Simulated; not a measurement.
Molecular dynamics on a 2×2×1 supercell (16 atoms) of SnO (wurtzite), relaxed with r2SCAN. Forces come from PBEsol: a Langevin thermostat at fixed volume, 1700 K, steps of 2 fs. Classical nuclei, no spin polarisation; a few dozen steps show the first response, not equilibrium. The structure comes from a prototype and may be hypothetical.

```yaml
crystal:
  lattice:
    - [6.5963126664, 0.0, 0.0]
    - [-3.2981563332, 5.7125743404, 0.0]
    - [0.0, 0.0, 9.2163704805]
  atoms:
    - { symbol: Sn, position: [0.1666666667, 0.3333333333, -0.006637471] }
    - { symbol: Sn, position: [0.3333333333, 0.1666666667, 0.493362529] }
    - { symbol: O, position: [0.1666666667, 0.3333333333, 0.381637471] }
    - { symbol: O, position: [0.3333333333, 0.1666666667, 0.881637471] }
    - { symbol: Sn, position: [0.1666666667, 0.8333333333, -0.006637471] }
    - { symbol: Sn, position: [0.3333333333, 0.6666666667, 0.493362529] }
    - { symbol: O, position: [0.1666666667, 0.8333333333, 0.381637471] }
    - { symbol: O, position: [0.3333333333, 0.6666666667, 0.881637471] }
    - { symbol: Sn, position: [0.6666666667, 0.3333333333, -0.006637471] }
    - { symbol: Sn, position: [0.8333333333, 0.1666666667, 0.493362529] }
    - { symbol: O, position: [0.6666666667, 0.3333333333, 0.381637471] }
    - { symbol: O, position: [0.8333333333, 0.1666666667, 0.881637471] }
    - { symbol: Sn, position: [0.6666666667, 0.8333333333, -0.006637471] }
    - { symbol: Sn, position: [0.8333333333, 0.6666666667, 0.493362529] }
    - { symbol: O, position: [0.6666666667, 0.8333333333, 0.381637471] }
    - { symbol: O, position: [0.8333333333, 0.6666666667, 0.881637471] }
kpoints:
  mp_grid: { grid: [3, 3, 2] }
hamiltonian:
  xc: pbesol
scf:
  occupations: { method: fermi_dirac, width: 0.146 }
md:
  ensemble: nvt_langevin
  temperature: 1700
  timestep: 2.0
  n_steps: 20
  initial_velocities: maxwell_boltzmann
  seed: 6402
```

Run as `dft run input.yaml --threads 4 --pin off --max-ram 3686MiB --backend cpu --events-out ev --progress --plain --runs-dir out`.

```csv
step,t (fs),T (K),free energy F from step 0 (meV/atom),kinetic energy (meV/atom),largest force (eV/Å)
0,0,1594,0.0,206.0,0.19
1,2,1596,2.7,206.3,0.49
2,4,1423,9.0,183.9,0.83
3,6,1299,17.8,167.9,1.17
4,8,1237,28.4,159.9,1.56
5,10,1095,39.7,141.5,1.95
6,12,1055,50.3,136.3,2.28
7,14,950,60.7,122.8,2.58
8,16,869,70.8,112.4,2.79
9,18,843,79.2,109.0,2.80
10,20,770,84.9,99.5,2.59
11,22,718,88.7,92.8,2.28
12,24,825,90.8,106.7,1.89
13,26,860,92.0,111.2,1.49
14,28,909,93.5,117.5,1.48
15,30,928,96.1,119.9,1.53
16,32,852,99.1,110.1,1.58
17,34,881,100.8,113.8,1.63
18,36,942,102.2,121.8,1.67
19,38,893,104.4,115.4,1.70
20,40,952,106.7,123.0,1.72
```

The temperature starts at 1594 K, is lowest at step 11 (718 K, 22 fs) and ends at 952 K. The thermostat hasn't had time to restore it. The atoms start on their lattice sites with kinetic energy alone, so much of it first passes into potential energy. By the last step the atoms have moved 0.24 Å in the root mean square, the drift of the whole cell taken out, 0.45 Å at most.

Positions (Å) and forces (eV/Å) at step 20:
```
Sn  -0.045   2.019  -0.143    -0.201   0.281   0.063
Sn   1.555   0.882   4.451     1.231   0.865  -0.010
O    0.083   2.049   3.461    -0.074   0.102   0.213
O    1.680   0.984   8.456    -0.571  -0.323  -0.704
Sn  -1.759   4.673  -0.019    -0.118   0.093  -0.564
Sn   0.015   3.969   4.663     0.113  -0.457  -1.528
O   -1.701   4.749   3.341     0.133  -0.044   0.924
O   -0.099   4.192   8.021     0.663  -0.737   0.756
Sn   3.385   1.939  -0.056     0.064   0.432  -0.357
Sn   5.083   0.854   4.363    -0.316   0.960   0.218
O    3.519   1.882   3.580    -1.155   0.570   0.296
O    4.932   0.970   8.010     0.589  -0.341   0.614
Sn   1.707   4.800  -0.012    -0.307  -0.204  -1.346
Sn   3.249   3.926   4.572     0.115  -1.129  -0.972
O    1.622   4.901   3.151    -0.055  -0.863   0.881
O    3.310   3.533   7.750    -0.111   0.795   1.517
```

Timing: the PBEsol dynamics run behind this (16 atoms in its input) took 5.4 min of wall time on 4 threads (processor not recorded). The program was a development build.
